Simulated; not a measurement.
All numbers below come from an electronic-structure code, DFT PBE, scalar-relativistic, plane waves, PAW. Settings: cutoff 420 eV, Γ-centred meshes spaced at most about 0.3 Å⁻¹, and about 0.25 Å⁻¹ or finer for metals (2π included), Gaussian smearing. Spin is collinear in cells that carry moments; the others ran without spin or lost their moments.

All energies are static (0 K, no zero-point motion).

Two relaxed structures of Cr₄GeS₂:

A. (no moments)

```
CELL_PARAMETERS angstrom
3.29898 0.00000 0.00000
0.00000 3.29898 0.00000
0.00000 0.00000 8.94405
ATOMIC_POSITIONS crystal
Cr 0.50000 0.00000 0.00000
Cr 0.00000 0.50000 0.00000
Cr 0.50000 0.50000 0.24180
Cr 0.50000 0.50000 0.75820
Ge 0.00000 0.00000 0.50000
S 0.00000 0.00000 0.80565
S 0.00000 0.00000 0.19435
```

B. (opposed, unequal moments (Cr +1.4, Cr -2.1 μB) on the magnetic atoms, averaged by element; signs in the order of the file + + + 0 − 0 0)

```
CELL_PARAMETERS angstrom
3.41585 0.00000 0.00000
0.00000 3.41585 0.00000
0.00000 0.00000 9.04343
ATOMIC_POSITIONS crystal
Cr 0.50000 0.00000 0.00167
Cr 0.00000 0.50000 0.00167
Cr 0.50000 0.50000 0.28225
Ge 0.00000 0.00000 0.45782
Cr 0.50000 0.50000 0.78900
S 0.00000 0.00000 0.79026
S 0.00000 0.00000 0.17733
```

Task: Which magnetic state is lower, and by how much?

Result: B is lower, by 108 meV/atom. The two are one arrangement of atoms in two magnetic states, so this is the energy between those states, with the strain that each brings. A has space group P4/mmm (No. 123), 13.9 Å³/atom and no gap on its mesh; B has space group P4mm (No. 99), 15.1 Å³/atom and no gap. Even the lower one lies +0.19 eV/atom against the reference forms of the elements (uncorrected), so neither is stable at this level. Both come from invented guesses. The lowest form computed isn't among them: it has space group Amm2 (No. 38), 14.6 Å³/atom and lies 162 meV/atom below the best shown.

No Hubbard U is applied to the 3d shell of Cr. The magnetic state reached may not be the lowest.
